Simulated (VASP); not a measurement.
# VASP 6.6.1, r²SCAN single-point calculation, RbCl (strained rocksalt)

INCAR

```
ALGO = Normal
ISIF = 2
LASPH = .TRUE.
LREAL = .FALSE.
ISMEAR = 0
SIGMA = 0.01
IBRION = -1
NELM = 120
LWAVE = .FALSE.
NBANDS = 15
ENCUT = 520
METAGGA = R2SCAN
PREC = Accurate
EDIFF = 1E-7
NSW = 0
LCHARG = .FALSE.
```

KPOINTS

```
KPOINTS created by Atomic Simulation Environment
0
Gamma
6 6 6
0 0 0
```

KPOINTS_OPT

```
special points
6
Reciprocal
0.0000000000 0.0000000000 0.0000000000 1
0.5000000000 0.0000000000 0.5000000000 1
0.6250000000 0.2500000000 0.6250000000 1
0.3750000000 0.3750000000 0.7500000000 1
0.5000000000 0.5000000000 0.5000000000 1
0.5000000000 0.2500000000 0.7500000000 1
```

POSCAR

```
Rb Cl
 1.0000000000000000
    -0.0661162564000000    3.3058128186000002    3.3058128186000002
     3.3058128186000002   -0.0661162564000000    3.3058128186000002
     3.2396965621999998    3.2396965621999998    0.0000000000000000
 Rb  Cl
   1   1
Cartesian
  0.0000000000000000  0.0000000000000000  0.0000000000000000
  3.2396965621999989  3.2396965621999989  3.3058128185999998
```

VASP ran with the recommended PBE PAW datasets (16 valence electrons in the cell).

Command

```
mpirun -np 1 vasp_std
```

OSZICAR

```
N       E                     dE             d eps       ncg     rms          rms(c)
DAV:   1     0.644555954520E+02    0.64456E+02   -0.70723E+03  1380   0.954E+02
DAV:   2    -0.232010242782E+02   -0.87657E+02   -0.80568E+02  1989   0.175E+02
DAV:   3    -0.292063031560E+02   -0.60053E+01   -0.59715E+01  1849   0.473E+01
DAV:   4    -0.293878896901E+02   -0.18159E+00   -0.18154E+00  2062   0.772E+00
DAV:   5    -0.293889515736E+02   -0.10619E-02   -0.10619E-02  1906   0.608E-01    0.274E+00
DAV:   6    -0.244080985376E+02    0.49809E+01   -0.11642E+00  2224   0.705E+00    0.265E+00
DAV:   7    -0.243635338043E+02    0.44565E-01   -0.24916E-01  1828   0.283E+00    0.146E+00
DAV:   8    -0.243763646040E+02   -0.12831E-01   -0.17339E-02  1632   0.937E-01    0.575E-01
DAV:   9    -0.243827493354E+02   -0.63847E-02   -0.91583E-03  1611   0.702E-01    0.163E-01
DAV:  10    -0.243835015215E+02   -0.75219E-03   -0.98240E-04  1814   0.208E-01    0.501E-02
DAV:  11    -0.243836289604E+02   -0.12744E-03   -0.17485E-04  1520   0.108E-01    0.159E-02
DAV:  12    -0.243836314081E+02   -0.24477E-05   -0.80662E-06  1933   0.217E-02    0.839E-03
DAV:  13    -0.243836318591E+02   -0.45094E-06   -0.17717E-06  1527   0.109E-02    0.863E-04
DAV:  14    -0.243836317857E+02    0.73412E-07   -0.11421E-07  1875   0.259E-03
   1 F= -.24383632E+02 E0= -.24383632E+02  d E =-.275418E-15
       N       E                     dE             ncg
DAV:   1     0.767611732698E+03   -0.28471E+04      180
DAV:   2     0.247288671022E+03   -0.52032E+03      252
DAV:   3     0.211071821447E+03   -0.36217E+02      229
DAV:   4     0.210031054368E+03   -0.10408E+01      270
DAV:   5     0.210024687488E+03   -0.63669E-02      236
DAV:   6     0.210024520227E+03   -0.16726E-03      270
DAV:   7     0.210024519441E+03   -0.78598E-06      250
DAV:   8     0.210024519425E+03   -0.15421E-07      182
```

From OUTCAR

```
k-points           NKPTS =     46   k-points in BZ     NKDIM =     46   number of bands    NBANDS=     15

   NELECT =      16.0000    total number of electrons

   dimension x,y,z NGX =    36 NGY =   36 NGZ =   36
   dimension x,y,z NGXF=    72 NGYF=   72 NGZF=   72

  energy-cutoff  :      520.00
  volume of cell :       72.23
      direct lattice vectors                 reciprocal lattice vectors
    -0.066116256  3.305812819  3.305812819    -0.148283071  0.148283071  0.151248733
     3.305812819 -0.066116256  3.305812819     0.148283071 -0.148283071  0.151248733
     3.239696562  3.239696562  0.000000000     0.154335442  0.154335442 -0.151248733

 k-points in reciprocal lattice and weights: KPOINTS created by Atomic Simulation Env
   0.00000000  0.00000000  0.00000000       0.005
   0.16666667  0.00000000  0.00000000       0.019
   0.33333333  0.00000000  0.00000000       0.019
   0.50000000  0.00000000  0.00000000       0.009
   0.16666667  0.16666667  0.00000000       0.009
   0.33333333  0.16666667  0.00000000       0.019
   0.50000000  0.16666667  0.00000000       0.019
  -0.33333333  0.16666667  0.00000000       0.019
   ...

 E-fermi :  -2.2654

 k-point     1 :       0.0000    0.0000    0.0000
  band No.  band energies     occupation
      1     -27.0197      2.00000
      2     -14.8781      2.00000
      3     -10.5225      2.00000
      4     -10.5224      2.00000
      5     -10.5213      2.00000
      6      -2.3669      2.00000
      7      -2.3446      2.00000
      8      -2.3157      2.00000
      9       3.2095      0.00000
     10       6.0913      0.00000
     11       6.2625      0.00000
     12       6.4376      0.00000
     13       7.4271      0.00000
     14       7.4349      0.00000
     15      10.0149      0.00000

 k-point     2 :       0.1667    0.0000    0.0000
  band No.  band energies     occupation
      1     -27.0162      2.00000
      2     -14.8935      2.00000
      3     -10.5245      2.00000
      4     -10.5242      2.00000
      5     -10.5118      2.00000
      6      -2.5965      2.00000
      7      -2.4339      2.00000
      8      -2.3937      2.00000
      9       3.8035      0.00000
     10       5.9622      0.00000
     11       6.5460      0.00000
     12       6.7818      0.00000
     13       7.8288      0.00000
     14       7.8476      0.00000
     15      11.0722      0.00000

 k-point     3 :       0.3333    0.0000    0.0000
  band No.  band energies     occupation
      1     -27.0090      2.00000
      2     -14.9239      2.00000
      3     -10.5309      2.00000
      4     -10.5277      2.00000
      5     -10.4907      2.00000
      6      -2.9982      2.00000
      7      -2.5901      2.00000
      8      -2.5422      2.00000
      9       5.0870      0.00000
     10       5.9320      0.00000
     11       7.4775      0.00000
     12       7.7320      0.00000
     13       8.8449      0.00000
     14       8.9043      0.00000
     15      11.1955      0.00000

 k-point     4 :       0.5000    0.0000    0.0000
  band No.  band energies     occupation
      1     -27.0054      2.00000
      2     -14.9390      2.00000
      3     -10.5340      2.00000
      4     -10.5293      2.00000
      5     -10.4802      2.00000
      6      -3.1744      2.00000
      7      -2.6645      2.00000
      8      -2.6131      2.00000
      9       5.8260      0.00000
     10       6.0721      0.00000
     11       8.3409      0.00000
     12       8.5978      0.00000
     13       9.6158      0.00000
     14       9.8547      0.00000
     15      10.4810      0.00000

 k-point     5 :       0.1667    0.1667    0.0000
  band No.  band energies     occupation
      1     -27.0147      2.00000
      2     -14.8894      2.00000
      3     -10.5476      2.00000
      4     -10.5433      2.00000
      5     -10.5011      2.00000
      6      -2.7000      2.00000
      7      -2.4078      2.00000
      8      -2.3524      2.00000
      9       3.9318      0.00000
     10       5.5469      0.00000
     11       6.8186      0.00000
     12       7.1543      0.00000
     13       7.6704      0.00000
     14       8.1903      0.00000
     15      11.4305      0.00000

 k-point     6 :       0.3333    0.1667    0.0000
  band No.  band energies     occupation
      1     -27.0087      2.00000
      2     -14.8993      2.00000
      3     -10.5577      2.00000
      4     -10.5551      2.00000
      5     -10.5285      2.00000
      6      -2.9029      2.00000
      7      -2.5348      2.00000
      8      -2.4402      2.00000
      9       4.9106      0.00000
     10       5.3152      0.00000
     11       7.6154      0.00000
     12       8.0922      0.00000
     13       8.2785      0.00000
     14       8.8321      0.00000
     15      11.3203      0.00000

 k-point     7 :       0.5000    0.1667    0.0000
  band No.  band energies     occupation
      1     -27.0041      2.00000
      2     -14.9130      2.00000
      3     -10.5871      2.00000
      4     -10.5534      2.00000
      5     -10.5191      2.00000
      6      -3.0231      2.00000
      7      -2.6494      2.00000
      8      -2.5631      2.00000
      9       5.6187      0.00000
     10       5.9996      0.00000
     11       8.1521      0.00000
     12       8.8075      0.00000
     13       8.8592      0.00000
     14       9.6818      0.00000
     15      10.3012      0.00000

 k-point     8 :      -0.3333    0.1667    0.0000
  band No.  band energies     occupation
      1     -27.0056      2.00000
      2     -14.9169      2.00000
      3     -10.6062      2.00000
      4     -10.5347      2.00000
      5     -10.4866      2.00000
      6      -3.0260      2.00000
      7      -2.6014      2.00000
      8      -2.5712      2.00000
      9       5.5481      0.00000
     10       5.9890      0.00000
     11       7.9774      0.00000
     12       7.9897      0.00000
     13       8.7729      0.00000
     14       9.9121      0.00000
     15      10.2529      0.00000

 k-point     9 :      -0.1667    0.1667    0.0000
  band No.  band energies     occupation
      1     -27.0116      2.00000
      2     -14.9073      2.00000
      3     -10.5746      2.00000
      4     -10.5201      2.00000
      5     -10.4828      2.00000
      6      -2.8438      2.00000
      7      -2.5196      2.00000
      8      -2.4401      2.00000
      9       4.5361      0.00000
     10       5.7659      0.00000
     11       7.0827      0.00000
     12       7.4639      0.00000
     13       8.0972      0.00000
     14       8.7352      0.00000
     15      11.3256      0.00000

 k-point    10 :       0.3333    0.3333    0.0000
  band No.  band energies     occupation
      1     -27.0050      2.00000
      2     -14.8672      2.00000
      3     -10.6237      2.00000
      4     -10.5983      2.00000
      5     -10.5880      2.00000
      6      -2.8365      2.00000
      7      -2.4619      2.00000
      8      -2.4001      2.00000
      9       4.6489      0.00000
     10       5.3291      0.00000
     11       8.2330      0.00000
     12       8.7033      0.00000
     13       8.7355      0.00000
     14       8.9770      0.00000
     15      10.3011      0.00000

 k-point    11 :       0.5000    0.3333    0.0000
  band No.  band energies     occupation
      1     -27.0016      2.00000
      2     -14.8596      2.00000
      3     -10.7057      2.00000
      4     -10.5917      2.00000
      5     -10.5902      2.00000
      6      -2.7451      2.00000
      7      -2.5826      2.00000
      8      -2.4627      2.00000
      9       4.7334      0.00000
     10       6.3241      0.00000
     11       7.9076      0.00000
     12       8.8105      0.00000
     13       8.8197      0.00000
     14       9.6580      0.00000
     15      10.1268      0.00000

 k-point    12 :      -0.3333    0.3333    0.0000
  band No.  band energies     occupation
      1     -27.0019      2.00000
      2     -14.8847      2.00000
      3     -10.6964      2.00000
      4     -10.5652      2.00000
      5     -10.5355      2.00000
      6      -2.8688      2.00000
      7      -2.6059      2.00000
      8      -2.5620      2.00000
      9       5.4016      0.00000
     10       6.4974      0.00000
     11       7.8062      0.00000
     12       8.0996      0.00000
     13       8.8109      0.00000
     14       9.8870      0.00000
     15      10.8592      0.00000

 k-point    13 :       0.5000    0.5000    0.0000
  band No.  band energies     occupation
      1     -27.0003      2.00000
      2     -14.8323      2.00000
      3     -10.7652      2.00000
      4     -10.6238      2.00000
      5     -10.6106      2.00000
      6      -2.6712      2.00000
      7      -2.4770      2.00000
      8      -2.4124      2.00000
      9       4.3274      0.00000
     10       6.5055      0.00000
     11       7.7941      0.00000
     12       8.5850      0.00000
     13       8.9356      0.00000
     14      10.0903      0.00000
     15      10.1398      0.00000

 ...

  Total        0.0078913      0.0078913      0.0047335      0.0859942      0.0000000      0.0000000
  in kB        0.1750519      0.1750519      0.1050028      1.9076067      0.0000000      0.0000000
  external PRESSURE =       0.1517022 kB  Pullay stress =       0.0000000 kB

 POSITION                                       TOTAL-FORCE (eV/Angst)
 -----------------------------------------------------------------------------------
      0.00000      0.00000      0.00000        -0.000000      0.000000      0.000000
      3.23970      3.23970      3.30581         0.000000      0.000000      0.000000
 -----------------------------------------------------------------------------------
    total drift:                                0.000000      0.000000      0.000000

  FREE ENERGIE OF THE ION-ELECTRON SYSTEM (eV)
  ---------------------------------------------------
  free  energy   TOTEN  =       -24.3836317857 eV

  energy  without entropy=      -24.3836317857  energy(sigma->0) =      -24.38363179
```

```
gap between bands v and c : 5.53 eV
least direct gap          : 5.53 eV
pressure                  : 0.0 GPa
```

Band v is the last that the valence electrons fill when counted band by band, and c is the next.

The run took about 2 min on one core of a shared host (Intel Xeon Platinum 8488C) and held 0.24 GiB at most.
